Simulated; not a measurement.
These are results of an electronic-structure code, DFT PBE, scalar-relativistic, plane waves, PAW, not measurements. All cells share a 420 eV cutoff and Γ-centred k meshes spaced at most about 0.3 Å⁻¹ (about 0.25 or finer for metals, 2π included). Spin is collinear in cells that carry moments; the others ran without spin or lost their moments.

Each guess is relaxed in cell and atoms at zero pressure, on a coarse mesh first where it starts far from rest and then on a converged one. The steps can't lower the symmetry of the start, but it can rise. Energies are static (0 K, no zero-point motion).

Two unrelaxed guesses for Ta2Ti3N5:

A. (collinear spin from parallel moments)

```yaml
crystal:
  lattice:
    - [3.10748, 0.00000, 0.00000]
    - [-1.55374, 2.69115, 0.00000]
    - [0.00000, 0.00000, 15.27436]
  atoms:
    - { symbol: Ti, position: [0.00000, 0.00000, 0.30000] }
    - { symbol: Ti, position: [0.00000, 0.00000, 0.50000] }
    - { symbol: Ti, position: [0.00000, 0.00000, 0.70000] }
    - { symbol: Ta, position: [0.00000, 0.00000, 0.10000] }
    - { symbol: Ta, position: [0.00000, 0.00000, 0.90000] }
    - { symbol: N, position: [0.66667, 0.33333, 0.00000] }
    - { symbol: N, position: [0.66667, 0.33333, 0.20000] }
    - { symbol: N, position: [0.66667, 0.33333, 0.40000] }
    - { symbol: N, position: [0.66667, 0.33333, 0.60000] }
    - { symbol: N, position: [0.66667, 0.33333, 0.80000] }
```

B. (collinear spin from parallel moments)

```yaml
crystal:
  lattice:
    - [3.05116, 0.00000, 0.00000]
    - [0.00000, 7.77342, 2.69279]
    - [0.00000, -7.77342, 2.69279]
  atoms:
    - { symbol: Ti, position: [0.50000, 0.06667, 0.06667] }
    - { symbol: Ti, position: [0.50000, 0.66667, 0.46667] }
    - { symbol: Ti, position: [0.50000, 0.46667, 0.66667] }
    - { symbol: Ta, position: [0.50000, 0.26667, 0.86667] }
    - { symbol: Ta, position: [0.50000, 0.86667, 0.26667] }
    - { symbol: N, position: [0.00000, 0.80000, 0.00000] }
    - { symbol: N, position: [0.00000, 0.40000, 0.40000] }
    - { symbol: N, position: [0.00000, 0.00000, 0.80000] }
    - { symbol: N, position: [0.00000, 0.60000, 0.20000] }
    - { symbol: N, position: [0.00000, 0.20000, 0.60000] }
```

Question: Which guess leads to the lower structure, and by how much?

Answer: A ends lower, by 28 meV/atom. A: P-6m2 at 12.8 Å³/atom → P-6m2 at 10.3 Å³/atom; B: Amm2 at 12.8 Å³/atom → Amm2 at 10.3 Å³/atom. Counting N atoms around Ta and Ti (those within 1.25 times the shortest such distance or 1.15 times the sum of covalent radii, 1.27 where that leaves under three), the end of A and the end of B both have Ta 6, Ti 6. End of A. Conventional cell: a = 2.928 Å, c = 13.903 Å. Ta is surrounded by 6 N at 2.19–2.23 Å, 1 Ti at 2.81 Å and 7 Ta at 2.91–2.93 Å; Ti on a site of symmetry 3m has 6 N at 2.15–2.20 Å, 1 Ti at 2.68 Å, 1 Ta at 2.81 Å and 6 Ti at 2.93 Å; N on a site of symmetry -6m2 is surrounded by 6 Ta at 2.23 Å; 3 more sites not described. End of B. Conventional cell: a = 2.786 Å, b = 14.613 Å, c = 5.062 Å. Around Ti on a site of symmetry mm2 lie 6 N at 2.15–2.20 Å, 6 Ti at 2.79–2.97 Å and 2 Ta at 2.91 Å; Ta has 6 N at 2.18–2.21 Å, 4 Ta at 2.79–2.94 Å and 4 Ti at 2.89–2.95 Å; around N on a site of symmetry m lie 2 Ta at 2.18 Å and 4 Ti at 2.19–2.20 Å; 3 more sites not described.

Ends held by symmetry can be saddle points. For metals, differences of a few meV/atom aren't resolved. Spin–orbit coupling, which can matter for Ta, is left out. Another magnetic order may lie lower.
